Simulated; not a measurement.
Input

```yaml
crystal:
  lattice:
    - [3.8366400243, 0.0, 0.0]
    - [-1.9183200121, 3.3226277263, 0.0]
    - [0.0, 0.0, 12.3263035443]
  atoms:
    - { symbol: La, position: [1.0, 1.0, 1.0] }
    - { symbol: La, position: [0.0, 0.0, 0.5] }
    - { symbol: La, position: [0.3333333333, 0.6666666667, 0.75] }
    - { symbol: La, position: [0.6666666667, 0.3333333333, 0.25] }
hamiltonian:
  xc: rpbe
  pseudopotentials:
    kind: paw_fr
    paw:
      La: "pseudopotentials/La.paw"
basis:
  ecutwfc: 420
  fft_grid_basis: typed
kpoints:
  mp_grid: { grid: [10, 10, 3], shift: [0, 0, 0] }
magnetization:
  noncollinear: true
  spin_orbit: true
scf:
  occupations: { method: fermi_dirac, width: 0.1 }
```

Terminal output

```
Engine: dft, aarch64-unknown-linux-gnu
Pseudopotentials: kind: paw_fr
Pseudopotential: La, paw_fr, valence charge 11, recommended cutoff 420 eV (normal) 
Functional definition: RPBE
  parameter kappa = 0.804
  parameter beta = 0.06672455060314922
  exchange = rpbe_x(kappa = kappa, mu = beta*pi^2/3)
  correlation = pbe_c(beta = beta)
non-collinear run that drives no moment, with spin-orbit: no starting moment large enough to seed its density (crystal.atoms[].spin), no starting occupations that ask for one, no magnetisation constraint and no magnetic field, so the semilocal B_xc is pinned to zero
Crystal: 4 atoms, lattice volume = 157.132 Å³
Basis set: ecut = 420 eV, 3077 PW (Γ)
Bands: 54, of which v1, the nominal top of the filled ones, is band 44 counted from 1 (43 counted from 0)
Symmetry: 24 space group operations + 24 with time reversal
Magnetic group: BNS 194.264 (UNI 1494), of the structure as read, at distance tolerance 5.4e-5 Å
k-points: 28 of 300
Projection manifold: j_resolved (fully-relativistic pseudo-atomic orbitals)
Non-local potential: La, projectors of the file, l = 0: 3, l = 1: 4, l = 2: 4, l = 3: 6
PAW form: soft (Blöchl's): semilocal exchange-correlation on the pseudo side does not see the compensation charge
PAW frozen core: La, regenerated for the run's functional, and the local potential with it (the file was generated under x = pbe(κ = 0.804, μ = 0.2195149727645171), c = pbe(β = 0.06672455060314922))
PAW one-centre angular grid: La, 590 points (default); XC on 64 Gauss nodes
Initial density: superposition of atomic densities (chi_scale 0.1, normalization cell)
Initial wavefunctions: pseudopotential atomic-orbital guess
Functional: x = rpbe, c = pbe(β = 0.06672455060314922)
SCF iter   1: F=—  HF=-25060.617139 eV  |F-HF|=—  |Δ(HF+E_count)|=         —  Δρ=2.03e-2  dr2=7.24e-1  dr2_m=0.00e0 (ungated)  ethr=3.10e-3  |M|=0.00e0 ∫|m|=0.00e0 μB  |m|>n=0.0e0 m-floor=0.0e0 τ_xc=0.0e0  β_m=0.30  ⟨swp⟩=5.5  Hψ=4978  notcnv=0
spin=Noncollinear: Kerker preconditioning applied to the charge; magnetization (m_x, m_y, m_z) channels mix plain (no charge-response kernel on spin).
SCF iter   2: F=—  HF=-25060.483078 eV  |F-HF|=—  |Δ(HF+E_count)|=   1.34e-1  Δρ=1.45e-2  dr2=3.83e-1  dr2_m=0.00e0 (ungated)  ethr=1.65e-3  |M|=0.00e0 ∫|m|=0.00e0 μB  |m|>n=0.0e0 m-floor=0.0e0 τ_xc=0.0e0  β_m=0.65  ⟨swp⟩=2.7  Hψ=990  notcnv=0
SCF iter   3: F=—  HF=-25060.332790 eV  |F-HF|=—  |Δ(HF+E_count)|=   1.50e-1  Δρ=1.70e-3  dr2=4.03e-3  dr2_m=0.00e0 (ungated)  ethr=8.71e-4  |M|=0.00e0 ∫|m|=0.00e0 μB  |m|>n=0.0e0 m-floor=0.0e0 τ_xc=0.0e0  β_m=0.82  ⟨swp⟩=7.5  Hψ=7679  notcnv=0  defer=12
automatic band count: the SCF goes on with 64 bands, as 54 were too few: the levels above may hold too much charge
SCF iter   4: F=—  HF=-25060.333862 eV  |F-HF|=—  |Δ(HF+E_count)|=   1.07e-3  Δρ=1.10e-3  dr2=2.56e-3  dr2_m=0.00e0 (ungated)  ethr=9.17e-6  |M|=0.00e0 ∫|m|=0.00e0 μB  |m|>n=0.0e0 m-floor=0.0e0 τ_xc=0.0e0  β_m=0.84  ⟨swp⟩=5.0  Hψ=2312  notcnv=0  defer=2
SCF iter   5: F=—  HF=-25060.333149 eV  |F-HF|=—  |Δ(HF+E_count)|=   7.13e-4  Δρ=2.24e-4  dr2=1.09e-4  dr2_m=0.00e0 (ungated)  ethr=5.83e-6  |M|=0.00e0 ∫|m|=0.00e0 μB  |m|>n=0.0e0 m-floor=0.0e0 τ_xc=0.0e0  β_m=0.92  ⟨swp⟩=3.6  Hψ=1856  notcnv=0  defer=2
SCF iter   6: F=—  HF=-25060.333152 eV  |F-HF|=—  |Δ(HF+E_count)|=   2.62e-6  Δρ=4.54e-5  dr2=7.06e-6  dr2_m=0.00e0 (ungated)  ethr=2.48e-7  |M|=0.00e0 ∫|m|=0.00e0 μB  |m|>n=0.0e0 m-floor=0.0e0 τ_xc=0.0e0  β_m=0.92  ⟨swp⟩=2.9  Hψ=1625  notcnv=0
SCF iter   7: F=—  HF=-25060.333063 eV  |F-HF|=—  |Δ(HF+E_count)|=   8.93e-5  Δρ=1.36e-5  dr2=4.80e-7  dr2_m=0.00e0 (ungated)  ethr=1.60e-8  |M|=0.00e0 ∫|m|=0.00e0 μB  |m|>n=0.0e0 m-floor=0.0e0 τ_xc=0.0e0  β_m=0.91  ⟨swp⟩=2.6  Hψ=1653  notcnv=0
SCF iter   8: F=-25060.333062 eV  HF=-25060.333062 eV  |F-HF|=3.46e-9  |Δ(HF+E_count)|=   9.88e-8  Δρ=2.87e-6  dr2=1.99e-8  dr2_m=0.00e0 (ungated)  ethr=2.27e-10  |M|=0.00e0 ∫|m|=0.00e0 μB  |m|>n=0.0e0 m-floor=0.0e0 τ_xc=0.0e0  ⟨swp⟩=3.0  Hψ=2256  notcnv=0
SCF 1 converged in 8 iterations: F = -25060.333062 eV  dr2 = 1.99e-8
SCF converged after 8 iterations
Magnetization: |M| = 0.0000 μB,  M = (+0.0000, +0.0000, +0.0000) μB
Absolute magnetization: 0.0000 μB (∫|m|)
  site 0: m = (+0.0000, +0.0000, +0.0000) μB, |m| = 0.0000 μB  (R = 1.57 Å)
  site 1: m = (+0.0000, +0.0000, +0.0000) μB, |m| = 0.0000 μB  (R = 1.57 Å)
  site 2: m = (+0.0000, +0.0000, +0.0000) μB, |m| = 0.0000 μB  (R = 1.57 Å)
  site 3: m = (+0.0000, +0.0000, +0.0000) μB, |m| = 0.0000 μB  (R = 1.57 Å)
Free energy (F): -25060.333062 eV
Harris-Foulkes:  -25060.333062 eV  (|F-HF|=3.46e-9)
Internal energy: -25060.106218 eV  (E = F + TS)
E sigma→0 (E₀):  -25060.219640 eV
Entropy (-TS):   -0.226845 eV (-56.711 meV/atom)
Fermi energy:    10.418464 eV
--- Per-component energies (eV) ---
  E_band       = -213.181129
  E_kinetic    = 768.554432
  E_local      = -1411.766311  (includes V_loc(G=0)·N_el)
  E_nonlocal   = 375.073563
  E_hartree    = 445.660958
  E_xc         = -556.157554
  E_vxc        = -586.965660  (∫ρ·V_xc dr)
  E_paw        = -21720.654364  (= ΣΔE_a)
  E_vpaw       = -249.397341  (= ΣTr[D̂ρ^β])
  E_aug_tail   = -0.000000  (compensation charges beyond the density's cutoff)
  E_ewald      = -2960.593261
  E_core_change = -0.223681  (= ΣΔE_core)
  E_smearing   = -0.226845  (= −TS)
  E_closure    = -0.000000  (closes the sum)
  Σ components = -25060.333062   (vs F -25060.333062, Δ=0.00e0)
```

Cost: the run behind this (4 atoms in its input) took 33 s of wall time on 4 threads (processor not recorded). The program was a development build.
